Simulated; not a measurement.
Li2Se (antifluorite), relaxed with r2SCAN. Space group Fm-3m (No. 225), cubic; conventional cell a = 5.987 Å, 17.88 Å³ an atom. Se has 8 Li at 2.59 Å; Li has 4 Se at 2.59 Å.

The axes x, y and z are those of this cell:
```xyz
3
Lattice="0.0000 2.9935 2.9935 2.9935 0.0000 2.9935 2.9935 2.9935 0.0000" Properties=species:S:1:pos:R:3 pbc="T T T"
Se    0.0000    0.0000    0.0000
Li    1.4968    1.4968    1.4968
Li    4.4903    4.4903    4.4903
```

Unstrained: The PBE gap is indirect, 2.974 eV (Γ to X), below the direct gap of 3.418 eV at Γ. With r2SCAN the valence top lies at Γ and the conduction bottom at X, 3.478 eV higher; the smallest vertical gap, at Γ, is 4.096 eV. HSE06 gives an indirect gap of 3.816 eV, from Γ to X; the least direct gap is 4.382 eV at Γ. Meshes: PBE 8×8×8, r2SCAN 8×8×8, HSE06 6×6×6. Strains are changes of length per length, and xy shears are angles. After each strain the atoms were relaxed again with r2SCAN within the symmetry that the strain leaves, so tilts or polar shifts that break it weren't tested; points keep the names that they have in the unstrained zone. Spin-unpolarised throughout; all numbers are computed.

Question: One strain changed the r2SCAN stress by xx -1.86, yy -1.86, zz -1.86 GPa (compression positive) and the gap by +0.042 eV (PBE), +0.037 eV (r2SCAN), +0.039 eV (HSE06). Which kind of strain was it, and roughly how large?

Answer: Isotropic +2.0 % on every length. The pattern of the stress gives the kind; the size needs the stiffness, so it is an estimate.

Question: Estimate what uniaxial +2.0 % along [111], other directions held does to the gap.

Answer: PBE: the gap goes from 2.974 to 2.961 eV (-0.013 eV); with r2SCAN the top three valence levels at Γ, degenerate before, become 2+1 from the top over 82 meV. r2SCAN: the gap goes from 3.478 to 3.462 eV (-0.016 eV). HSE06: the gap goes from 3.816 to 3.802 eV (-0.014 eV). The r2SCAN energy rises by 1.7 meV an atom.

Question: For epitaxial +2.0 % in the xy plane, how far does the free direction move, and what happens to the gap?

Answer: The normal strain at zero normal stress is -1.00 %, 0.50 of the in-plane strain with the sign turned. PBE: the gap goes from 2.974 to 2.865 eV (-0.109 eV); the X points, equivalent before, split by 106 meV, and the conduction bottom lies at those like (1/2, 1/2, 0); with r2SCAN the top three valence levels at Γ, degenerate before, become 1+2 from the top over 93 meV. r2SCAN: the gap goes from 3.478 to 3.363 eV (-0.115 eV); the X points, equivalent before, split by 111 meV, and the conduction bottom lies at those like (1/2, 1/2, 0). HSE06: the gap goes from 3.816 to 3.703 eV (-0.113 eV); the X points, equivalent before, split by 108 meV, and the conduction bottom lies at those like (1/2, 1/2, 0).

Question: Estimate what isotropic +1.0 % on every length does to the gap.

Answer: PBE: the gap goes from 2.974 to 2.996 eV (+0.022 eV). r2SCAN: the gap goes from 3.478 to 3.498 eV (+0.020 eV). HSE06: the gap goes from 3.816 to 3.837 eV (+0.021 eV). The r2SCAN energy rises by 1.8 meV an atom.

Question: Estimate what xy shear, engineering strain (angle) +5.0 % does to the gap.

Answer: PBE: the gap goes from 2.974 to 2.853 eV (-0.121 eV); with r2SCAN the top three valence levels at Γ, degenerate before, become 1+1+1 from the top over 205 meV. r2SCAN: the gap goes from 3.478 to 3.352 eV (-0.126 eV). HSE06: the gap goes from 3.816 to 3.694 eV (-0.122 eV). The r2SCAN energy rises by 4.2 meV an atom.

Spin-orbit coupling is left out.

The meshes of the hybrids are coarse, so their gaps aren't converged to the digits shown.

The splittings at Γ are without spin-orbit coupling, which regroups them where it is of like size or larger.

Wall time of the runs with 3 atoms in the input: PBE single point (6 runs), 1.1 to 2.6 s each; r2SCAN single point (6 runs), 2.8 to 7 s each; HSE06 single point (6 runs), 72 to 94 s each. They ran on 2 threads of Arm Neoverse V1. Launch command: `dft run input.yaml --threads 2 --pin off --max-ram 2211MiB --backend cpu --events-out ev --progress --plain --runs-dir out`. The times give a sense of scale, and aren't a controlled comparison. The hosts were shared with other jobs. The program was a development build.
